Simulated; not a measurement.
A generator proposed this cell of Lu2N.

```
Lu N
1.0
     3.42680    0.00000    0.00000
    -1.71340    2.96770    0.00000
     0.00000    0.00000    5.83201
Lu N
2 1
Direct
  0.66667 0.33333 0.75845
  0.33333 0.66667 0.24155
  0.00000 0.00000 0.00000
```

All numbers below come from DFT PBE, scalar-relativistic, plane waves, PAW. Settings: cutoff 420 eV, Γ-centred mesh 6×6×4 on the computed 3-atom cell, Gaussian smearing of 0.10 eV; no spin polarisation.

Formation energies are uncorrected and refer to the elements' standard structures at the same level (N₂ as a molecule).

Question: Estimate its pressure, forces and energy as it stands.

Answer: The pressure is -5.4 GPa (the mean over three directions, positive in compression), the largest force is 1.17 eV/Å, and the energy is −1.00 eV/atom against the elements. The shortest distance is 2.43 Å.

Question: How much does it gain on relaxing, and where does it end?

Answer: Relaxing gains under 0.1 eV/atom (the start's value is from the coarse mesh, so the gain is rough) in 12 ionic steps and ends at −1.05 eV/atom on the finer mesh. The symmetry stays P-3m1 (No. 164). The end has the anti-cadmium iodide type. The volume per atom shrinks by 3.7 %, from 19.8 to 19.0 Å³. The shortest distance goes from 2.43 Å (Lu–N) to 2.36 Å (Lu–N). Conventional cell: a = 3.405 Å, c = 5.691 Å. Around Lu lie 3 N at 2.36 Å, 9 Lu at 3.28–3.41 Å and 3 Lu at 3.64 Å; N has 6 Lu at 2.36 Å.

The last run used an 18×18×8 mesh (in the run's order of axes) for its 3-atom cell and Gaussian smearing of 0.10 eV. An odd number of electrons in the primitive cell allows no gap without spin; a larger cell or a magnetic state could open one. The cell is a metal run without spin; a magnetic state may lie lower. The relaxation can't lower the symmetry of the start. Symmetry constrained the relaxation, so the result can be a saddle point.

Wall time of the runs with 3 atoms in the input, where recorded: PBE single point, 2.5 s; PBE cell relaxation (2 runs), 20 s to 3 min each. They ran on one thread of Arm Neoverse V2. Launch command: `dft run input.yaml --threads 1 --pin off --max-ram 2048MiB --backend cpu --events-out ev --progress --plain --runs-dir out`. The times give a sense of scale, and aren't a controlled comparison. The hosts were shared with other jobs. The program was a development build.
